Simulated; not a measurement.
# What a trial cell of CsSn2 relaxes into

Level of theory: DFT PBE, scalar-relativistic, plane waves, PAW. Cutoff 420 eV, Γ-centred k mesh, Gaussian smearing, no spin polarisation in the final step.

This is the end of a relaxation of cell and atoms.

```xyz
3
Lattice="5.8473 0.0000 0.0000 -2.9237 5.0639 0.0000 0.0000 0.0000 3.5440" Properties=species:S:1:pos:R:3 pbc="T T T"
Cs    0.0000    0.0000    0.0000
Sn    0.0000    3.3760    1.7720
Sn    2.9237    1.6880    1.7720
```

Energies over the elements count from the elements' standard structures at the same level, with no empirical corrections.

Task: What space group does it have?

Result: P6/mmm (No. 191). Conventional cell: a = 5.847 Å, c = 3.544 Å. Around Cs lie 2 Cs at 3.54 Å and 12 Sn at 3.81 Å; Sn has 5 Sn at 3.38–3.54 Å and 6 Cs at 3.81 Å.

Task: How far does it lie from the elements in energy?

Result: 0.00 eV/atom.

Task: Is it a metal?

Result: Yes, bands cross the Fermi level on the 12×12×14 mesh.

The final run used a 12×12×14 mesh on its 3-atom cell and 0.10 eV smearing. The k mesh leaves about 4 meV/atom of noise in metals. The cell came from a trial start, so CsSn2 may not exist in this structure.

Cost: 4 runs of about 1.3 core-minutes in all, on AMD EPYC 9B45 (Zen 5) (shared hosts).